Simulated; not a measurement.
# Infrared modes and screening in MgF2 (fluorite sites, Fm-3m)

Perturbation theory with PBEsol in a PAW code on the PBEsol cell, ground state and force constants on a 6×6×6 mesh. The cell comes from a prototype generator: it can be a known phase or a hypothetical one. Spin polarisation is off.

Space group Fm-3m (No. 225), cubic; conventional cell a = 4.937 Å, 10.03 Å³ an atom. Around Mg lie 8 F at 2.14 Å; around F lie 4 Mg at 2.14 Å.

```cif
data_structure
_symmetry_space_group_name_H-M 'P 1'
_symmetry_Int_Tables_number 1
_cell_length_a 3.4913
_cell_length_b 3.4913
_cell_length_c 3.4913
_cell_angle_alpha 60.000
_cell_angle_beta 60.000
_cell_angle_gamma 60.000
_cell_volume 30.09
loop_
_atom_site_label
_atom_site_type_symbol
_atom_site_fract_x
_atom_site_fract_y
_atom_site_fract_z
_atom_site_occupancy
Mg1 Mg 0.00000 0.00000 0.00000 1
F1 F 0.75000 0.75000 0.75000 1
F2 F 0.25000 0.25000 0.25000 1
```

Optical modes without the longitudinal term:
```json
{"ω (cm⁻¹)": "252", "degeneracy": "3", "IR intensity, summed over the level ((D/Å)²/amu)": "20.85"}
{"ω (cm⁻¹)": "391", "degeneracy": "3", "IR intensity, summed over the level ((D/Å)²/amu)": "0.00"}
```

The zone-centre optical frequencies run from 252 to 391 cm⁻¹, none imaginary (the rest of the zone wasn't tested). With the long-range field the highest mode reaches 539 cm⁻¹. Of the real levels 1 is infrared active, the strongest at 252 cm⁻¹.

ε∞: 2.17 in all directions. With the ions relaxed, ε⁰ is 9.9 in all directions. Born charges, averaged over directions: Mg +2.11, F -1.06 e.

With one polar mode in a cubic crystal the Lyddane-Sachs-Teller relation applies: (ω_LO/ω_TO)² = (538.9/251.8)² = 4.580, and ε⁰/ε∞ = 9.942/2.171 = 4.581. The refractive index √ε∞ is 1.47.

For comparison, on the r2SCAN cell the mean ε∞ is 2.06 with r2SCAN (ground state on 8×8×8; least gap 7.34 eV).

Timing: 7 timed runs behind this needed 0.8 to 6.7 s of wall time each (median 2.2 s), on 2 threads of AMD EPYC 7R13 (Zen 3). Of these: PBE band structure (3 atoms), 0.8 s; r2SCAN single point (3 atoms), 1.5 s; PBE relaxation (3 atoms), 1.9 s; PBEsol relaxation (3 atoms), 2.2 s; PBEsol phonon run, 3.7 s; r2SCAN relaxation (3 atoms), 4.9 s. Launch command: `dft run input.yaml --threads 2 --pin off --max-ram 20275MiB --backend cpu --events-out ev --progress --plain --runs-dir out`. Each time covers all that its run computed. The hosts were shared, so the times are rough. The program was a development build.
